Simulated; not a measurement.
The cell is MgSe, 4H polytype; cell and atoms were relaxed with r2SCAN. It is hexagonal, P6_3mc (No. 186); conventional cell a = 4.214 Å, c = 13.683 Å, 26.30 Å³ an atom. Mg is surrounded by 4 Se at 2.57–2.58 Å; Mg is surrounded by 4 Se at 2.58 Å; Se is surrounded by 4 Mg at 2.58 Å; Se is surrounded by 4 Mg at 2.57–2.58 Å.

```
Mg Se
1.0
     4.21360    0.00000    0.00000
    -2.10680    3.64908    0.00000
     0.00000    0.00000   13.68293
Mg Se
4 4
Direct
  0.00000 0.00000 0.99919
  0.33333 0.66667 0.24992
  0.00000 0.00000 0.49919
  0.66667 0.33333 0.74992
  0.00000 0.00000 0.18776
  0.33333 0.66667 0.43813
  0.00000 0.00000 0.68776
  0.66667 0.33333 0.93813
```

The questions ask for values computed with a plane-wave code on this geometry. No magnetic order and no zero-point or thermal motion; the cell was built from a prototype and may be hypothetical.

Question: Is there a gap with r2SCAN, and of what kind?

Answer: r2SCAN gives a direct gap of 3.34 eV at Γ.

Question: Estimate the gap with PBE on 12×12×2.

Answer: The PBE gap is direct at Γ: 2.65 eV. The gap differs by -0.69 eV from r2SCAN's.

Question: Estimate the gap with PBE+SOC on 12×12×2.

Answer: With PBE+SOC the gap is 2.54 eV and direct, at Γ. Spin-orbit coupling itself accounts for -0.12 eV. The gap differs by -0.80 eV from r2SCAN's.

Question: What does HSE06 give for the gap (6×6×2 mesh)?

Answer: HSE06 gives a direct gap of 3.63 eV at Γ. The gap differs by +0.29 eV from r2SCAN's.

Question: Estimate the gap with PBE0 on 6×6×2.

Answer: The PBE0 gap is direct at Γ: 4.27 eV. The gap differs by +0.93 eV from r2SCAN's.

Question: What do these levels agree on?

Answer: r2SCAN covers 71 % of the step from PBE to HSE06. For gaps to 0.1 eV, spin-orbit coupling (up to 0.12 eV here) has to be included. All these functionals give a gap of the same kind, direct.

Only the levels marked +SOC include spin-orbit coupling.

The meshes of the hybrids are coarse, so their gaps aren't converged to the digits shown.

Run times: 7 timed runs behind this (inputs of 8 atoms) took 18 to 98 s of wall time each (median 31 s), on 2 threads of AMD EPYC 7R13 (Zen 3), plus one NVIDIA H100 GPU for 3 of the runs. Of these: PBE relaxation, 18 s on 2 threads; PBE band structure, 28 s on 2 threads; r2SCAN single point, 31 s on 2 threads; r2SCAN relaxation, 32 s on 2 threads; HSE06 single point, 88 s on one NVIDIA H100 GPU, with 2 threads; PBE0 single point, 98 s on one NVIDIA H100 GPU, with 2 threads. The times give a sense of scale, and aren't a controlled comparison. The hosts were shared with other jobs. The program was a development build.
